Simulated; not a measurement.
Screening candidate structures of KCu₄I

All numbers below come from DFT PBE, scalar-relativistic, plane waves, PAW. Each cell gets a short relaxation within its symmetry: 420 eV, a coarse mesh through Γ, smearing of 0.2 eV, at most 16 steps to 0.08 eV/Å and 0.8 GPa. Magnetic atoms start with parallel moments. Energies are free energies per atom, good to about 0.1 eV/atom between metallic cells, end volumes are rough, and groups of ends are read at 0.1 Å.

The candidates are structure types from databases with the species swapped and random cells on Wyckoff sites, with guessed sizes. Not shown: 1 further candidate, unfinished, in doubt or set aside.

| # | made from | sites | V start (Å³/atom) |
| --- | --- | --- | --- |
| 1 | DyFeNi4 cell (P-6m2) | K 1e; Cu 1c, 3k; I 1a | 23.7 |
| 2 | ErCu4Pd cell (F-43m) | K 4a; Cu 16e; I 4d | 20.7 |
| 3 | TmInCo4 cell (F-43m) | K 4d; Cu 16e; I 4a | 20.9 |
| 4 | random sites (I4mm) | K 2a; Cu 8c; I 2a | 22.2 |
| 5 | random sites (P4/mmm) | K 1b; Cu 4k; I 1a | 27.1 |
| 6 | random sites (P4mm) | K 1b; Cu 4e; I 1b | 26.8 |
| 7 | random sites (F-43m) | K 4a; Cu 16e; I 4c | 25.7 |
| 8 | random sites (P-6m2) | K 1b; Cu 2g, 2h; I 1a | 24.0 |
| 9 | KLaF4 cell (P4/mmm) | K 1d; Cu 4i; I 1a | 19.9 |
| 10 | SrCaSi4 cell (P-3m1) | K 1a; Cu 2d, 2d; I 1b | 25.9 |
| 11 | random sites (P-43m) | K 1a; Cu 4e; I 1b | 25.7 |
| 12 | random sites (P4mm) | K 1b; Cu 4d; I 1a | 23.8 |
| 13 | random sites (P6/mmm) | K 1b; Cu 2d, 2c; I 1a | 25.2 |
| 14 | MnFeSi4 cell (P4/mmm) | K 1b; Cu 2h, 2h; I 1a | 20.0 |
| 15 | random sites (Cmmm) | K 2d; Cu 8n; I 2b | 24.3 |
| 16 | LaSiNi4 cell (Cmmm) | K 2a; Cu 4i, 4f; I 2c | 21.7 |
| 17 | TiB4Mo cell (P6/mmm) | K 1b; Cu 4h; I 1a | 18.3 |
| 18 | SrCaSi4 cell (P-3m1) | K 1b; Cu 2d, 2d; I 1a | 25.9 |
| 19 | LaAlNi4 cell (P-6m2) | K 1a; Cu 1e, 3k; I 1c | 22.8 |
| 20 | random sites (I4/mmm) | K 2b; Cu 8j; I 2a | 27.2 |
| 21 | random sites (P6/mmm) | K 1a; Cu 2c, 2e; I 1b | 23.6 |
| 22 | ErInCu4 cell (F-43m) | K 4c; Cu 16e; I 4a | 19.9 |

Question: Which candidates end lowest after the short relaxation, and how do the others rank?

Answer: The lowest end has space group Cmmm (No. 65) and 22.4 Å³/atom; only candidate 16 reaches it. The lowest start before relaxing, candidate 22, ends 0.26 eV/atom higher, so unrelaxed energies would have misled.

```
 #  E start (eV/atom)  E end (eV/atom)  end group  V end (Å³/atom)       finished  same end as
16               0.47             0.00       Cmmm             22.4            yes            -
12               0.90             0.18     P4/mmm             22.7            yes            -
 2               0.28             0.26      F-43m             18.6            yes            -
 3               0.29             0.26      F-43m             18.6            yes            2
22               0.27             0.26      F-43m             18.9            yes            2
 7               1.41             0.27      F-43m             18.8            yes            2
 1               0.43             0.27      P-6m2             21.9            yes            -
19               0.40             0.27      P-6m2             21.6            yes            1
15               1.56             0.43       Cmmm             21.6  stopped early            -
17               0.66             0.44     P6/mmm             23.0            yes            -
10               0.57             0.45      P-3m1             22.7            yes            -
18               0.53             0.45      P-3m1             22.9            yes           10
 6               1.99             0.50       P4mm             35.7            yes            -
 8               0.69             0.55      P-6m2             27.2            yes            -
14               1.21             0.66     P4/mmm             25.7            yes            -
13               1.10             0.70     P6/mmm             22.0            yes            -
 9               1.21             0.71     P4/mmm             25.0            yes            -
 5               1.76             1.01     P4/mmm             47.9            yes            -
 4               2.47             1.03     I4/mmm             36.3            yes            -
20               1.51             1.10     I4/mmm             37.2            yes            -
21               2.51             1.21     P6/mmm             41.7            yes            -
11               2.28             1.39      P-43m             44.4            yes            -
```

Energies count from the lowest end; groups are read at 0.1 Å. Cells stopped early, at the step cap or the time limit, are upper bounds. Ends are matched loosely, so a merged end can be a slightly distorted copy, and ends listed apart can be strained forms of one structure.

Spin–orbit coupling, which can matter for I, is left out. No Hubbard U is applied to the 3d shell of Cu. The starting moments died out in the four lowest ends; another start or a finer mesh might hold them. The runs shown took about 88 CPU minutes on Arm Neoverse V1, a shared host. Some structure types and database cells were kept out of the candidates from the start, so a known form may be missing.
